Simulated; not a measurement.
## LiHg: from a trial structure to a relaxed crystal

Computed with DFT PBE, scalar-relativistic, plane waves, PAW. Cutoff 420 eV, Γ-centred k mesh, Gaussian smearing, no spin polarisation in the final step.

A relaxed cell is given with its space group left out.

```yaml
crystal:
  lattice:
    - [3.33902, 0.00000, 0.00000]
    - [0.00000, 3.33902, 0.00000]
    - [0.00000, 0.00000, 3.33902]
  atoms:
    - { symbol: Li, position: [0.50000, 0.50000, 0.50000] }
    - { symbol: Hg, position: [0.00000, 0.00000, 0.00000] }
```

Energies over the elements count from the elements' standard structures at the same level, with no empirical corrections.

What space group does it have?

Pm-3m (No. 221). Conventional cell: a = 3.339 Å. Li has 8 Hg at 2.89 Å and 6 Li at 3.34 Å; Hg has 8 Li at 2.89 Å and 6 Hg at 3.34 Å.

What is its formation energy per atom?

-0.39 eV/atom.

Is it a metal?

Yes, bands cross the Fermi level on the 16×16×16 mesh.

The final run used a 16×16×16 mesh on its 2-atom cell and 0.10 eV smearing. The k mesh leaves about 4 meV/atom of noise in metals. Spin–orbit coupling is left out. The cell came from a trial start, so LiHg may not exist in this structure.

Cost: 2 runs of about 2.7 core-minutes in all, on Arm Neoverse V2 (shared hosts).